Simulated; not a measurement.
Computed with DFT PBE, scalar-relativistic, plane waves, PAW. Settings: cutoff 420 eV, Γ-centred meshes spaced at most about 0.3 Å⁻¹, and about 0.25 Å⁻¹ or finer for metals (2π included), Gaussian smearing. No spin polarisation.

Temperature and zero-point effects are left out.

Compare these two cells of MoW, each relaxed at this level.

A.

Space group R-3m:H (No. 166). a = 3.002 Å, b = 3.002 Å, c = 12.610 Å, α = 90.00°, β = 90.00°, γ = 120.00°
```tsv
atom	site	symmetry	x	y	z
Mo	3a	-3m	0.0000	0.0000	0.0000
W	3b	-3m	0.3333	0.6667	0.1667
```

B.

Space group Pm-3m (No. 221). a = 3.172 Å, b = 3.172 Å, c = 3.172 Å, α = 90.00°, β = 90.00°, γ = 90.00°
```tsv
atom	site	symmetry	x	y	z
Mo	1a	m-3m	0.0000	0.0000	0.0000
W	1b	m-3m	0.5000	0.5000	0.5000
```

Question: Which would you expect to be lower, and how large is the difference?

Answer: B is lower, by 0.40 eV/atom. A has the CuPt (L1_1) type, space group R-3m (No. 166), 16.4 Å³/atom and no gap on its mesh; B has the caesium chloride type, space group Pm-3m (No. 221), 16.0 Å³/atom and no gap. Counting all near atoms (those within 1.25 times the shortest distance at each site; a plus sign parts nearer from farther groups), A has Mo 6+6, W 6+6 and B has Mo 8+6, W 8+6. Both come from invented guesses. Shaken at random and relaxed again, B came back. Checks on B: no imaginary mode at Γ (other wave vectors untested).

Spin–orbit coupling, which can matter for W, is left out. Cells without such a test can be saddle points.
